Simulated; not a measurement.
AlGaN2, ordered on the rocksalt lattice (R-3m) with 4 atoms a cell at its r2SCAN geometry, run at 3 levels of theory. Note: simulated data, non-magnetic, for a generated structure that need not be the stable one.

The r2SCAN input:
```yaml
crystal:
  lattice:
    - [1.4602772615, 0.8430914701, 4.7706944672]
    - [-1.4602772615, 0.8430914701, 4.7706944672]
    - [0.0, -1.6861829401, 4.7706944673]
  atoms:
    - { symbol: Al, position: [1.0, 0.0, 0.0] }
    - { symbol: Ga, position: [0.5, 0.5, 0.5] }
    - { symbol: "N", position: [0.2534012768, 0.2534012768, 0.2534012768] }
    - { symbol: "N", position: [0.7465987232, 0.7465987232, 0.7465987232] }
kpoints:
  mp_grid: { grid: [10, 10, 10] }
  band_path:
    path:
      - [0.0, 0.0, 0.0]
      - [0.5, 0.5, 0.5]
      - [0.8125126526, 0.1874873474, 0.5]
      - [0.5, -0.1874873474, 0.1874873474]
      - [0.5, 0.0, 0.0]
      - [0.3437436737, -0.3437436737, 0.0]
      - [0.6562563263, 0.0, 0.3437436737]
      - [0.5, 0.0, 0.5]
      - [0.294271, 0.382812, 0.382812]
      - [0.0, 0.5, 0.5]
    npoints: 1
hamiltonian:
  xc: r2scan
scf:
  occupations: { method: fixed }
  n_extra_bands: 5
output:
  forces: true
  stress: true
  eigenvalues: true
```

Main results, then, where recorded, the levels near the gap in eV from the Fermi energy (columns number the bands from 0), one row a point of the path (Γ, T, H₂, H₀, L, S₀, S₂, F, (0.294, 0.383, 0.383), F):
```
Crystal: 4 atoms, lattice volume = 35.241 Å³
Symmetry: 12 space group operations
Space group: R-3m (ITA 166)
```
```
Basis set: ecut = 500 eV, 893 PW (Γ), FFT grids on a1−a3, a2−a3, a3
Bands: 18, of which v1, the nominal top of the filled ones, is band 13 counted from 1 (12 counted from 0)
k-points: 116 of 1000
Free energy (F): -5103.479455 eV
Fermi energy:    12.070750 eV
--- Forces (eV/Å), atoms counted from 1 ---
  atom   1  Al      0.00000      0.00000      0.00000
  atom   2  Ga      0.00000      0.00000      0.00000
  atom   3  N       0.00000      0.00000    -0.00265
  atom   4  N       0.00000      0.00000      0.00265
--- Stress (GPa, compression-positive) ---
       -0.024153       0.000000       0.000000
        0.000000      -0.024153       0.000000
        0.000000       0.000000       0.036956
  P = ⅓ Tr σ = -0.0038 GPa (-0.038 kbar)
```
```tsv
band_10	band_11	band_12	band_13	band_14	band_15
-0.199	-0.184	-0.184	4.505	6.223	10.900
-0.825	-0.031	-0.031	6.561	6.764	10.825
-4.700	-2.018	-1.883	5.350	7.238	9.634
-4.700	-2.018	-1.883	5.350	7.238	9.634
-3.239	-2.100	-1.715	5.369	6.722	9.548
-4.219	-2.319	-1.765	5.347	7.838	9.234
-4.219	-2.319	-1.765	5.347	7.838	9.234
-2.940	-0.566	-0.513	3.067	6.116	7.336
-1.082	-0.692	0.003	6.481	7.188	10.434
-2.940	-0.566	-0.513	3.067	6.116	7.336
```

The r2SCAN gap is indirect, 3.06 eV (k = (0.294, 0.383, 0.383) to F), below the direct gap of 3.58 eV at F.

HSE06. Against the first input these blocks differ (the band path and keys that only write files left aside):
```yaml
kpoints:
  mp_grid: { grid: [8, 8, 8] }
hamiltonian:
  xc: hse06
```

```
Basis set: ecut = 420 eV, 675 PW (Γ), FFT grids on a1−a3, a2−a3, a3
Bands: 18, of which v1, the nominal top of the filled ones, is band 13 counted from 1 (12 counted from 0)
k-points: 65 of 512
Exchange kernel: α = 0.2500, screened, ω = 0.2079 Å⁻¹, Wigner–Seitz truncation, v(0) = 1046.7077 eV·Å³, q-mesh 8×8×8
hybrid outer 1: dexx = +1.268e-2 eV, tail = 3.57e-5 eV
hybrid outer 2: dexx = +4.912e-7 eV, tail = 1.33e-8 eV, Δε = 2.53e-3 eV, ΔF = 2.11e-3 eV/Å
Free energy (F): -5091.779773 eV
Fermi energy:    11.461601 eV
--- Forces (eV/Å), atoms counted from 1 ---
  atom   1  Al      0.00000      0.00000      0.00000
  atom   2  Ga      0.00000      0.00000      0.00000
  atom   3  N       0.00000      0.00000    -0.04060
  atom   4  N       0.00000      0.00000      0.04060
--- Stress (GPa, compression-positive) ---
       -1.551072       0.000000       0.000000
        0.000000      -1.551072       0.000000
        0.000000       0.000000      -1.438563
  P = ⅓ Tr σ = -1.5136 GPa (-15.136 kbar)
```
```tsv
band_10	band_11	band_12	band_13	band_14	band_15
-0.190	-0.180	-0.180	5.298	6.828	11.678
-0.845	-0.037	-0.037	7.387	7.430	11.601
-4.996	-2.123	-1.990	6.199	7.862	10.436
-4.996	-2.123	-1.990	6.199	7.862	10.436
-3.455	-2.195	-1.820	6.222	7.318	10.298
-4.486	-2.444	-1.863	6.164	8.555	9.971
-4.486	-2.444	-1.863	6.164	8.555	9.971
-3.086	-0.594	-0.540	3.788	6.727	7.830
-1.125	-0.729	0.008	7.351	7.855	11.216
-3.086	-0.594	-0.540	3.788	6.727	7.830
```

HSE06 gives an indirect gap of 3.78 eV, from k = (0.294, 0.383, 0.383) to F; the least direct gap is 4.33 eV at F. The mean pressure at these positions is -1.5 GPa, compression counted positive. (The program warns that its thresholds are loose for a hybrid's stress.)

Problem. In the first input these blocks are replaced (the band path and keys that only write files left aside):
```yaml
kpoints:
  mp_grid: { grid: [8, 8, 8] }
hamiltonian:
  xc: pbe0
```
What comes out?

Solution.
```
Basis set: ecut = 420 eV, 675 PW (Γ), FFT grids on a1−a3, a2−a3, a3
Bands: 18, of which v1, the nominal top of the filled ones, is band 13 counted from 1 (12 counted from 0)
k-points: 65 of 512
hybrid outer 1: dexx = +1.649e-2 eV, tail = 4.02e-5 eV
hybrid outer 2: dexx = +6.266e-7 eV, tail = 2.40e-8 eV, Δε = 2.28e-3 eV, ΔF = 1.42e-3 eV/Å
Free energy (F): -5092.106462 eV
Fermi energy:    11.083033 eV
--- Forces (eV/Å), atoms counted from 1 ---
  atom   1  Al      0.00000      0.00000      0.00000
  atom   2  Ga      0.00000      0.00000      0.00000
  atom   3  N       0.00000      0.00000    -0.04615
  atom   4  N       0.00000      0.00000      0.04615
--- Stress (GPa, compression-positive) ---
       -1.642104       0.000000       0.000000
        0.000000      -1.642104       0.000000
        0.000000       0.000000      -1.530659
  P = ⅓ Tr σ = -1.6050 GPa (-16.050 kbar)
```
```tsv
band_10	band_11	band_12	band_13	band_14	band_15
-0.190	-0.182	-0.182	6.015	7.563	12.438
-0.854	-0.036	-0.036	8.136	8.167	12.368
-5.034	-2.132	-1.999	6.941	8.610	11.204
-5.034	-2.132	-1.999	6.941	8.610	11.204
-3.482	-2.205	-1.827	6.966	8.062	11.066
-4.518	-2.461	-1.868	6.905	9.311	10.734
-4.518	-2.461	-1.868	6.905	9.311	10.734
-3.094	-0.594	-0.538	4.513	7.461	8.576
-1.133	-0.734	0.008	8.101	8.599	11.976
-3.094	-0.594	-0.538	4.513	7.461	8.576
```
With PBE0 the valence top lies at k = (0.294, 0.383, 0.383) and the conduction bottom at F, 4.50 eV higher; the smallest vertical gap, at F, is 5.05 eV. The mean pressure at these positions is -1.6 GPa, compression counted positive. (The program warns that its thresholds are loose for a hybrid's stress.)

Small level splittings and stresses of the hybrids carry the error of their coarser meshes.

Totals of different functionals can't be compared.

Wall times with 4 atoms in the input: PBE band structure, 1.3 s; r2SCAN single point, 2.4 s; PBE relaxation, 7.8 s; r2SCAN relaxation, 9.9 s; PBE0 single point, 98 s; HSE06 single point, 1.8 min. They ran on 2 threads of AMD EPYC 9R45 (Zen 5). Launch command: `dft run input.yaml --threads 2 --pin off --max-ram 2211MiB --backend cpu --events-out ev --progress --plain --runs-dir out`. The times give a sense of scale, and aren't a controlled comparison. The hosts were shared, so the times are rough. The program was a development build.
